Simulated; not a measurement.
# LuSe (rocksalt): zero-pressure volume and bulk modulus with r²SCAN + D4

An exercise on one series of results from a longer session: the logs are not shown, and one member is left open.

Method: DFT r²SCAN + D4, scalar-relativistic, plane waves, PAW.

1 further run of the same task is left out (for a known fault of the program).

### The starting structure

Symmetry: Fm-3m, No. 225, cubic system. The conventional cell has a = 5.576 Å, b = 5.576 Å, c = 5.576 Å, α = 90.00°, β = 90.00°, γ = 90.00°. Lu (site symmetry m-3m) is surrounded by 6 Se at 2.79 Å. Se (site symmetry m-3m) is surrounded by 6 Lu at 2.79 Å.

Structure file:

```
Lu Se
1.0
     0.00000    2.78800    2.78800
     2.78800    0.00000    2.78800
     2.78800    2.78800    0.00000
Lu Se
1 1
Cartesian
  2.7880 2.7880 2.7880
  0.0000 0.0000 0.0000
```

An earlier run on this cell at PBE gave 3.12 GPa at 21.671 Å³/atom (8×8×8 mesh), no gap. The cell is compressed at this level.

Set-up of the first run:

Contents of input.yaml:

```yaml
crystal:
  lattice:
    - [0.0, 2.7880013778, 2.7880013778]
    - [2.7880013778, 0.0, 2.7880013778]
    - [2.7880013778, 2.7880013778, 0.0]
  atoms:
    - { symbol: Lu, position: [0.5, 0.5, 0.5] }
    - { symbol: Se, position: [0.0, 0.0, 0.0] }
basis:
  ecutwfc: 500
  ecutrho_ratio: 4
kpoints:
  mp_grid: { grid: [8, 8, 8] }
hamiltonian:
  xc: r2scan
  dispersion: d4
scf:
  occupations: { method: gaussian, width: 0.05 }
output:
  forces: true
  stress: true
  eigenvalues: true
```

Command:

```sh
$ dft run input.yaml --threads 4 --pin off --max-ram 6144MiB --backend cpu --events-out ev --progress --plain --runs-dir out
```

Among the steps run: At the given cell; Stepping to 21.795 Å³/atom; Stepping to 21.865 Å³/atom; Volume × 0.98 of the new zero; Volume × 1.02 of the new zero; Volume × 0.96 of the new zero; Volume × 1.04 of the new zero.

One of the session's tables, all rows but one given; the rest of the session is left out.

It belongs to the step «Energy and pressure against volume». 

```
volume (Å³/atom)  energy (meV/atom)  pressure (GPa)
          20.990              11.08            4.21
          21.427               2.67            1.99
          21.865               0.00            0.00
          22.302                  ?               ?
          22.739               9.62           -3.40
```

**Question.** Estimate the row for volume (Å³/atom) = 22.302.

Worked estimate for «energy (meV/atom)». A straight line through the neighbours (21.865, 0.00) and (22.739, 9.62) gives 0.00 + (9.62 − 0.00) × (22.302 − 21.865) / (22.739 − 21.865) = 4.81; a parabola fitted to 3 rows on both sides gives 2.32.

The run gave: energy (meV/atom): 2.49; pressure (GPa): -1.79. In «energy (meV/atom)» the line misses by +2.32 and the parabola by -0.17.

Cost: 8 of the runs behind this (inputs of 2 atoms) took 0.94 to 2.1 s of wall time each (median 2 s), on 4 threads of Arm Neoverse V1. Among them: PBE single point, 0.94 s. The hosts were shared, and the program was a development build.
